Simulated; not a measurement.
**Li started on a Mg site in rocksalt MgO, 64 atoms, charge 0**

All numbers come from an electronic-structure code (PAW, plane waves, no spin–orbit coupling) at the single k point (¼, ¼, ¼) without its symmetry partners. The atoms were relaxed with PBEsol in a fixed cell; other functionals are single points on those atoms unless said otherwise. The valence top and gap of the host come from its small cell on a dense mesh, with the band extrema sought between the mesh points, lined up by the mean potential, PBEsol gap 4.62 eV, r²SCAN gap 5.61 eV.

Cell: a = 8.429 Å, b = 8.429 Å, c = 8.429 Å, α = 90.00°, β = 90.00°, γ = 90.00°.

Nearest atoms after relaxation, from the placed atom (for vacancies from the middle of the vacant sites): O at 2.15 Å, O at 2.15 Å, O at 2.16 Å, O at 2.16 Å, O at 2.16 Å, O at 2.16 Å, Mg at 2.94 Å, Mg at 2.94 Å.

Chemical potentials μ are those of reference phases of the elements at zero temperature by the same functional (the usual solids, diamond for C, grey Sn, and the molecules H2, N2, O2, F2, Cl2, Br2 and S8).

| functional | E(defect) − E(host) − Σ nμ + q·E_VBM (eV) | monopole (eV) | alignment (eV) | formation energy at E_F = VBM (eV) | moment (μB) | wall time, shared host |
| --- | --- | --- | --- | --- | --- | --- |
| PBEsol | 3.46 | 0.00 | 0.00 | 3.46 | 1.0 | 6.5 s on NVIDIA GB300 (relaxation) |

Estimate the formation energy and moment that r²SCAN gives on these atoms.

3.84 eV at E_F = VBM, moment 1.0 μB.

r²SCAN one-electron levels near the gap (the ten most localised at most), from the host's valence top:

| level (eV) | spin | filling | atoms sharing it | element of the atom with most weight |
| --- | --- | --- | --- | --- |
| -0.28 | down | 1.00 | 16.3 | O |
| -0.28 | down | 1.00 | 16.3 | O |
| -0.18 | up | 1.00 | 33.6 | spread |
| -0.17 | up | 1.00 | 33.3 | spread |
| -0.08 | down | 0.55 | 30.5 | spread |
| -0.07 | down | 0.45 | 30.6 | spread |

PBEsol tends to spread a hole over several anions where a hybrid would trap it on one, and single points on PBEsol atoms lack that distortion.

All elements are taken at their own reference at once; growth conditions shift these energies, within the limits that competing phases set.

One k point and a cell of this size can leave errors of several tenths of an eV in such numbers.
